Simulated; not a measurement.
The calculation used DFT PBE, scalar-relativistic, plane waves, PAW. Settings: cutoff 420 eV, Γ-centred meshes spaced at most about 0.3 Å⁻¹, and about 0.25 Å⁻¹ or finer for metals (2π included), Gaussian smearing. No spin polarisation.

Temperature and zero-point effects are left out.

Two forms of ScGa2AsP2 were relaxed alike.

A.

```xyz
6
Lattice="4.9507 0.0000 0.0000 0.0000 4.9507 0.0000 0.0000 0.0000 5.1501" Properties=species:S:1:pos:R:3 pbc="T T T"
Sc    0.0000    0.0000    2.5750
Ga    0.0000    2.4754    0.0000
Ga    2.4754    0.0000    0.0000
P     2.4754    2.4754    1.4730
P     2.4754    2.4754    3.6771
As    0.0000    0.0000    0.0000
```

B.

```xyz
6
Lattice="4.9451 0.0000 0.0000 0.0000 4.9451 0.0000 0.0000 0.0000 5.1686" Properties=species:S:1:pos:R:3 pbc="T T T"
Sc    0.0000    0.0000    2.5843
Ga    2.4726    2.4726    3.8614
Ga    2.4726    2.4726    1.3072
P     2.4726    0.0000    0.0000
P     0.0000    2.4726    0.0000
As    0.0000    0.0000    0.0000
```

Question: Which placement of the atoms is lower in energy, and by how much?

Answer: A is lower, by 81 meV/atom. The two share one framework of sites and differ in which element sits where. A has space group P4/mmm (No. 123), 21.0 Å³/atom and no gap on its mesh; B has space group P4/mmm (No. 123), 21.1 Å³/atom and no gap. Counting As or P atoms around Ga and Sc (for each partner element, those within 1.25 times its shortest distance or 1.15 times the sum of covalent radii, where it is the nearest in units of that sum or under 1.3; a plus sign parts groups by distance over the sum of covalent radii; the shortest distance is added where it exceeds 1.18 times the sum of covalent radii), A has Sc 2, Ga 2+4 and B has Sc 2+8, Ga 4 from 2.8 Å. A holds P–P pairs (shortest 2.20 Å); in B the shortest P–P distance is 3.50 Å. Even the lower one lies +0.06 eV/atom against the reference forms of the elements (uncorrected), so neither is stable at this level. In A, around Sc lie 2 As at 2.58 Å; around Ga lie 2 As at 2.48 Å and 4 P at 2.88 Å; P is surrounded by 1 P at 2.20 Å and 4 Ga at 2.88 Å; As is surrounded by 4 Ga at 2.48 Å and 2 Sc at 2.58 Å. In B, Sc has 2 As at 2.58 Å and 8 P at 3.58 Å; around Ga lie 2 Ga at 2.55–2.61 Å and 4 P at 2.80 Å; P has 2 As at 2.47 Å and 4 Ga at 2.80 Å; As is surrounded by 4 P at 2.47 Å and 2 Sc at 2.58 Å. Both come from invented guesses. The lowest form computed isn't among them: it has space group P-4m2 (No. 115), 18.0 Å³/atom and lies 0.38 eV/atom below the best shown.

Cells relaxed within their symmetry can be saddle points.
